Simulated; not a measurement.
Trial structures of Sn₃H: starts and ends

Computed with an electronic-structure code, DFT PBE, scalar-relativistic, plane waves, PAW. All cells share a 420 eV cutoff and Γ-centred k meshes spaced at most about 0.3 Å⁻¹ (about 0.25 or finer for metals, 2π included). No spin polarisation in the final relaxations.

Each guess was relaxed in cell and atoms at zero pressure, within the symmetry of its start. All energies are static (0 K, no zero-point motion). Coordination counts Sn atoms around H (those within 1.25 times the shortest such distance or 1.15 times the sum of covalent radii; a plus sign parts nearer from farther groups; the shortest distance is added where it is long for a bond).

```
guess    made from  start group  V start (Å³/atom)                 end group  V end (Å³/atom)  coordination at the end  gap on mesh (eV)  E over the lowest end (meV/atom)
    1   LiAg3 type     P6_3/mmc               21.1  P6_3/mmc (Ni3Sn (D0_19))             22.7          H 12 from 3.1 Å                 0                               169
    2   Mg3Zn type        P-6m2               28.3                     P-6m2             21.9           H 6 from 2.5 Å                 0                                 0
    3  random cell        Fm-3m               27.9       Fm-3m (BiF3 (D0_3))             23.1         H 8+6 from 3.1 Å                 0                               131
    4   MnNi3 type        Pm-3m               24.8                         ?                ?                        ?                 ?                                 ?
    5    MoF3 type        Pm-3m               25.8         Pm-3m (anti-ReO3)             25.5                      H 6                 0                               115
    6   Sb3Au type        Im-3m               23.4                     Im-3m             26.2           H 6 from 3.0 Å                 0                               256
```

Guess 4 as it starts:

```cif
data_structure
_symmetry_space_group_name_H-M 'Pm-3m'
_symmetry_Int_Tables_number 221
_cell_length_a 4.6272
_cell_length_b 4.6272
_cell_length_c 4.6272
_cell_angle_alpha 90.000
_cell_angle_beta 90.000
_cell_angle_gamma 90.000
_cell_volume 99.07
loop_
_atom_site_label
_atom_site_type_symbol
_atom_site_symmetry_multiplicity
_atom_site_Wyckoff_symbol
_atom_site_fract_x
_atom_site_fract_y
_atom_site_fract_z
_atom_site_occupancy
Sn1 Sn 3 c 0.00000 0.50000 0.50000 1
H1 H 1 a 0.00000 0.00000 0.00000 1
```

Problem. Predict the end of this guess and its energy over the lowest end.

Solution. It ends in the Cu3Au (L1_2) type, space group Pm-3m (No. 221), with a = 4.523 Å, 23.1 Å³/atom and no gap. It lies 207 meV/atom over the lowest end, above guess 1 and below guess 6. Counting Sn atoms around H, this end has H 12 from 3.2 Å and the lowest (guess 2) has H 6 from 2.5 Å.

```
Sn H
1.0
     4.52265    0.00000    0.00000
     0.00000    4.52265    0.00000
     0.00000    0.00000    4.52265
Sn H
3 1
Direct
  0.00000 0.50000 0.50000
  0.50000 0.00000 0.50000
  0.50000 0.50000 0.00000
  0.00000 0.00000 0.00000
```

Energies over the elements count from the elements' standard structures at the same level (H₂ as a molecule), with no fitted energy shifts. The references include grey tin.

Problem. Is the lowest end bound against the elements?

Solution. No: its formation energy is +0.30 eV/atom. A positive value: parting into the elements would lower its energy.

A magnetic state wasn't ruled out in cells without spin, among them P-6m2, Pm-3m at 25.5 Å³/atom, Fm-3m, Pm-3m at 23.1 Å³/atom, Im-3m. With hydrogen, zero-point motion can shift formation energies by some tens of meV/atom. Cells relaxed within their symmetry can be saddle points. A lower structure may well exist outside this small set. Some types were kept out of the candidates beforehand, so the set may lack a known form.

Run times: 6 of the runs behind this (PBE cell relaxation; inputs of 4 to 8 atoms) needed 12 s to 2.4 min of wall time each (median 28 s), on one thread of Arm Neoverse V2. Launch command: `dft run input.yaml --threads 1 --pin off --max-ram 2560MiB --backend cpu --events-out ev --progress --plain --runs-dir out`. The hosts were shared, so the times are rough. The program was a development build.
